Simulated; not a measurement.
**ScRu, a cell with a point defect**

```yaml
crystal:
  lattice:
    - [6.67651, -0.00640, 0.05930]
    - [-0.00320, 3.18866, 0.00335]
    - [0.02965, 0.00335, 3.28669]
  atoms:
    - { symbol: Ru, position: [0.22737, 0.56214, 0.52234] }
    - { symbol: Sc, position: [0.74700, 0.52512, 0.57422] }
    - { symbol: Ru, position: [0.99777, 0.03562, 0.92995] }
    - { symbol: Sc, position: [0.50550, 0.04474, 0.00397] }
```

The numbers come from plane-wave PAW DFT: PBE, spin-orbit coupling, 420 eV, 3×6×6 Γ-centred k points, fermi-dirac occupations (width 0.1 eV). Nothing was relaxed.

Magnetic state (reached from a saved solution, and it need not be the lowest): Sc2 along (-0.49, 0.00, 0.87), Sc4 along (-0.49, 0.00, 0.87).

- Moments: Sc2 0.47, Sc4 0.51 μB of spin moment in Bader basins; net size 0.99 μB a cell.
- Charges: Bader charges in e: Sc +0.81 to +0.88, Ru -0.85. In the mean Sc gives up most and Ru takes most.
- Forces: The largest is on Sc4: 3.39 eV/Å, components (-3.28, -0.26, 0.80). It makes 140° with the line to a nearest neighbour, Sc2 at 2.62 Å, pointing away from it.
- Formation energy: 0.28 eV an atom against the elements' usual phases (free molecules for gases, crystals otherwise, with no correction for O₂ or N₂), so at this geometry it isn't bound against them. Relaxing would lower it.
- Stress: The pressure is -0.3 GPa (compression positive), so with the atoms held at these fractions the cell is close to zero pressure; the forces are large, so a full relaxation may end otherwise. The principal stresses -6.8, 2.0, 3.8 GPa differ, so its shape would change too.
- At the Fermi level: It is a metal, with about 4.7 states/eV a cell as the mean within 0.25 eV of the Fermi level, mostly Ru d (53 %) and Sc d (39 %).

Origin: a cell with a point defect, so it need not be a known compound. Caveats: the k mesh is coarse if the cell is a metal; atoms or cell far from equilibrium; the SCF threshold is loose for a stress.

Timing: the run behind this (4 atoms in its input) took 4.3 min on 2 threads (processor not recorded). The program was a development build.
